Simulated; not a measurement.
# Al5P2 under compression: one row to predict

The structure comes from a proposed guess, relaxed at this level; another structure or a mixture of phases may lie lower.

Level of theory: DFT PBE, scalar-relativistic, plane waves, PAW. The final run on the 7-atom cell used 420 eV, a Γ-centred 8×8×4 mesh, 0.10 eV smearing and no spin polarisation.

```
Al P
1.0
     3.80962    0.00000    0.00000
     0.00000    3.80962    0.00000
     0.00000    0.00000    9.96797
Al P
5 2
Direct
  0.00000 0.00000 0.00000
  0.50000 0.50000 0.71385
  0.50000 0.50000 0.28615
  0.50000 0.00000 0.51651
  0.00000 0.50000 0.48349
  0.50000 0.00000 0.14209
  0.00000 0.50000 0.85791
```

The cell was set to several volumes, with shape and atoms relaxed at each where symmetry leaves them free. Pressure is positive in compression, and energies count from the lowest row. No row has a gap on its mesh.

```csv
row,V (Å³/atom),P (GPa),ΔE (meV/atom)
1,18.187,11.80,81.7
2,18.807,8.12,43.4
3,19.427,?,?
4,20.047,2.29,4.3
5,20.667,0.00,0.0
6,21.287,-1.95,3.9
7,21.907,-3.59,14.8
8,22.733,-5.38,38.2
```

Problem. Find B = −V·ΔP/ΔV from rows 4 and 6 and from rows 1 and 2, and from the two its slope B′ and its value B0 at zero pressure.

Solution. Rows 4 and 6 give −(20.047 + 21.287)/2 × (-1.95 − (2.29))/(21.287 − 20.047) = 70.7 GPa at a mean pressure of 0.17 GPa. Rows 1 and 2 give −(18.187 + 18.807)/2 × (8.12 − (11.80))/(18.807 − 18.187) = 109.8 GPa at a mean pressure of 9.96 GPa. So B′ = (109.8 − 70.7)/(9.96 − (0.17)) = 3.99 and B0 = 70.7 − 3.99 × (0.17) = 70.0 GPa. A third-order Birch–Murnaghan fit to all the energies gives B0 = 70.1 GPa and B′ = 4.3.

Problem. Estimate the pressure and energy of row 3.

Solution. From row 5, V0 = 20.667 × (1 + (0.00)/70.0) = 20.667 Å³/atom. Murnaghan's form P = (B0/B′)·[(V0/V)^B′ − 1] gives (70.0/3.99) × [(20.667/19.427)^3.99 − 1] = 4.91 GPa; the computed pressure is 4.98 GPa, so the estimate is off by -0.07 GPa. The work of compression from row 4, with the mean of the two pressures, gives ΔE = 4.3 + (4.91 + 2.29)/2 × (20.047 − 19.427)/160.2 × 1000 = 18.2 meV/atom (1 eV/Å³ = 160.2 GPa); the computed value is 18.2 meV/atom.

An odd number of electrons in the primitive cell allows no gap without spin; a larger cell or a magnetic state could open one. The cell is a metal run without spin; a magnetic state may lie lower. All volumes keep the k mesh of the relaxed cell. A later test with randomly moved atoms came back to the same energy, though modes that don't fit the test's cell weren't probed.

Compression stiffens Al5P2 steadily: the bulk modulus rises from 70.7 to 109.8 GPa between the two pairs of rows, because Pauli repulsion and electronic kinetic energy grow faster than the attraction that binds the solid. A slope near 4 is ordinary, and the small miss in row 3 gives no sign of an abrupt change in bonding there. The exact match in energy is partly luck, since the straight-line average overestimates the work along a convex pressure curve while the estimated pressure is slightly low.

The coordinates show phosphorus bonded tetrahedrally to aluminium, as in AlP, in slabs separated by aluminium-only layers. The metallic character probably comes mainly from those layers, whose electrons exceed what the polar Al–P bonds need. The cell is somewhat softer than either aluminium or AlP, which suggests that the stacking packs the metal layers loosely. It is also bulkier than a mixture of those two solids of the same composition, so pressure would probably favour decomposition rather than stabilise this phase.

Wall times with 7 atoms in the input, where recorded: PBE cell relaxation (2 runs), 12 to 35 s each; PBE fixed-volume relaxation (7 runs), 21 to 26 s each. They ran on one thread of Intel Xeon 6975P-C (Granite Rapids). Launch command: `dft run input.yaml --threads 1 --pin off --max-ram 2560MiB --backend cpu --events-out ev --progress --plain --runs-dir out`. Each time covers all that its run computed. The hosts were shared, so the times are rough. The program was a development build.
